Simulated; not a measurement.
## Equation of state of sodium, diamond

All numbers below come from an electronic-structure code, DFT, LDA (PW92), plane waves (420 eV) with PAW, scalar-relativistic. (PAW data from PBE, frozen cores regenerated.)

The cell is scaled uniformly from the relaxed one, with fractional coordinates and shape fixed. Energies are extrapolated to zero smearing, pressures are those at the given smearing. Magnetic state: spin not included.

```tsv
V (Å³/atom)	E − E₀ (meV/atom)	P (GPa)
42.492	10.2	0.60
44.423	4.5	0.38
46.355	1.2	0.19
48.286	0.0	0.03
50.218	0.6	-0.11
52.149	2.7	-0.22
54.081	5.9	-0.31
```

(1) Fit a third-order Birch-Murnaghan equation.

Results:

(1) V₀ = 48.55 Å³/atom, B₀ = 3.6 GPa, B₀′ = 3.5.

Timing: 7 timed runs behind this (inputs of 2 atoms) needed 0.92 to 0.99 s of wall time each (median 0.96 s), on 2 threads (processor not recorded). The program was a development build.
